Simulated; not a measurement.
**Tl₃O: competing structures**

Computed with DFT PBE, scalar-relativistic, plane waves, PAW. Settings: cutoff 420 eV, Γ-centred meshes spaced at most about 0.3 Å⁻¹, and about 0.25 Å⁻¹ or finer for metals (2π included), Gaussian smearing. No spin polarisation.

Formation energies are uncorrected and refer to the elements' standard structures at the same level (O₂ as a molecule).

Temperature and zero-point effects are left out. The comparison covers the computed candidates alone. The k mesh leaves some 4 meV/atom of noise in the energy of each metallic cell. Spin–orbit coupling, which can matter for Tl, is left out. In C2/m, Amm2 at 26.0 Å³/atom, Cmmm, P-62m, Amm2 at 34.1 Å³/atom and others an odd number of electrons in the primitive cell allows no gap without spin; a larger cell or a magnetic state could open one.

Invented guesses were relaxed alike, and ends that match in structure were merged. ΔE counts from the first row. Coordination counts Tl atoms around O (those within 1.25 times the shortest such distance or 1.15 times the sum of covalent radii; a plus sign parts nearer from farther groups; the shortest distance is added where it is long for a bond).

| # | reached from | type and space group | atoms | Å³/atom | coordination | ΔE (meV/atom) | gap on mesh (eV) |
| --- | --- | --- | --- | --- | --- | --- | --- |
| 1 | a relaxed cell, shaken at random and relaxed again | C2/m (No. 12) | 4 | 27.0 | O 6 from 2.6 Å | 0 | 0.00 |
| 2 | a relaxed cell, shaken at random and relaxed again | P2_1 (No. 4) | 8 | 27.8 | O 4 | 22 | 0.00 |
| 3 | Ti3Nb type (Amm2) | Amm2 (No. 38) | 4 | 26.0 | O 6 from 2.6 Å | 39 | 0.00 |
| 4 | random cell | Cmmm (No. 65) | 4 | 26.6 | O 4 | 89 | 0.00 |
| 5 | random cell | P-62m (No. 189) | 4 | 30.3 | O 3 | 111 | 0.00 |
| 6 | random cell | Amm2 (No. 38) | 4 | 34.1 | O 3+2 | 121 | 0.00 |
| 7 | random cell | I4/mmm (No. 139) | 4 | 27.1 | O 2 | 128 | 0.00 |
| 8 | random cell | P-6m2 (No. 187) | 4 | 35.6 | O 6 from 2.6 Å | 163 | 0.00 |

The lowest: Space group C2/m (No. 12), monoclinic, a = 6.158 Å, b = 3.568 Å, c = 9.966 Å, β = 99.5°. Tl on a site of symmetry m is surrounded by 3 O at 2.56–2.57 Å and 7 Tl at 3.39–3.57 Å; Tl on a site of symmetry 2/m has 8 Tl at 3.39–3.57 Å; around O lie 6 Tl at 2.56–2.57 Å. Its energy over the elements is −0.39 eV/atom. A negative formation energy is needed for stability but isn't enough: competing phases decide. An observed structure of this formula, if there is one, may be missing.

```yaml
crystal:
  lattice:
    - [3.07910, -1.78392, 0.00000]
    - [3.07910, 1.78392, 0.00000]
    - [-1.64964, 0.00000, 9.82853]
  atoms:
    - { symbol: Tl, position: [0.37425, 0.37425, 0.65564] }
    - { symbol: Tl, position: [0.62575, 0.62575, 0.34436] }
    - { symbol: Tl, position: [0.50000, 0.50000, 0.00000] }
    - { symbol: O, position: [0.00000, 0.00000, 0.50000] }
```

The second: Space group P2_1 (No. 4), monoclinic, a = 3.591 Å, b = 6.136 Å, c = 10.111 Å, β = 92.2°. Tl on its first site is surrounded by 2 O at 2.41 Å; Tl on its second site is surrounded by 1 O at 2.35 Å; Tl on its third site has 1 O at 2.35 Å; O is surrounded by 4 Tl at 2.35–2.41 Å. Counting Tl atoms around O, the first has O 6 from 2.6 Å and the second has O 4. Cells relaxed within their symmetry can be saddle points.

```cif
data_structure
_symmetry_space_group_name_H-M 'P2_1'
_symmetry_Int_Tables_number 4
_cell_length_a 3.5906
_cell_length_b 6.1363
_cell_length_c 10.1111
_cell_angle_alpha 90.000
_cell_angle_beta 92.164
_cell_angle_gamma 90.000
_cell_volume 222.62
loop_
_atom_site_label
_atom_site_type_symbol
_atom_site_symmetry_multiplicity
_atom_site_Wyckoff_symbol
_atom_site_fract_x
_atom_site_fract_y
_atom_site_fract_z
_atom_site_occupancy
Tl1 Tl 2 a 0.79514 0.65540 0.39303 1
Tl2 Tl 2 a 0.72580 0.18803 0.95216 1
Tl3 Tl 2 a 0.27511 0.13662 0.25789 1
O1 O 2 a 0.28026 0.51996 0.25631 1
```

Some structure types and database cells were kept out of the candidates from the start, so a known form may be missing.
